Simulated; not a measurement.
## PdS2 and its competing phases

Method: DFT PBE, scalar-relativistic, plane waves, PAW. Settings: cutoff 420 eV, Γ-centred meshes spaced at most about 0.3 Å⁻¹ (2π included), Gaussian smearing. No spin polarisation.

The zero of energy is the elements' standard structures at the same level; no fitted shifts are applied.

Temperature and zero-point effects are left out. Weakly bound directions are ill-defined at this level, which has no dispersion term (Pbca), and this can change margins and order among such cells. The reference form of S is held partly by dispersion forces, which this level lacks.

The competitors are the elements and 5 reference phases of this chemical system (from databases or known types: Pd16S7, Pd3S, Pd4S, PdS, PdS2), relaxed at the same level; other known phases may be missing.

The candidate was reached from: SnS2 type. This is a two-dimensional sheet: the third axis spans vacuum and isn't periodic.

```cif
data_structure
_symmetry_space_group_name_H-M 'P 1'
_symmetry_Int_Tables_number 1
_cell_length_a 3.5525
_cell_length_b 3.5525
_cell_length_c 29.5995
_cell_angle_alpha 90.000
_cell_angle_beta 90.000
_cell_angle_gamma 120.000
_cell_volume 323.51
loop_
_atom_site_label
_atom_site_type_symbol
_atom_site_fract_x
_atom_site_fract_y
_atom_site_fract_z
_atom_site_occupancy
Pd1 Pd 0.00000 0.00000 0.28717 1
S1 S 0.33333 0.66667 0.24525 1
S2 S 0.66667 0.33333 0.32909 1
```

Q: Is it stable, and against what?

A: Not the lowest form: another structure of the same formula lies lower. Its formation energy is -0.180 eV/atom. The lowest competing phase at this composition is this:

| phase | space group | source | share of atoms | ΔE_f (eV/atom) |
| --- | --- | --- | --- | --- |
| PdS2 | Pbca (No. 61) | Materials Project | 1.0000 | -0.289 |

The candidate lies 109 meV/atom above this phase. The rivals are bulk phases, so the margin includes the cost of making a free sheet. Checks: phonons real on a 3×3×1 q mesh, imaginary between its points (to 5i cm⁻¹, which can come from the interpolation).
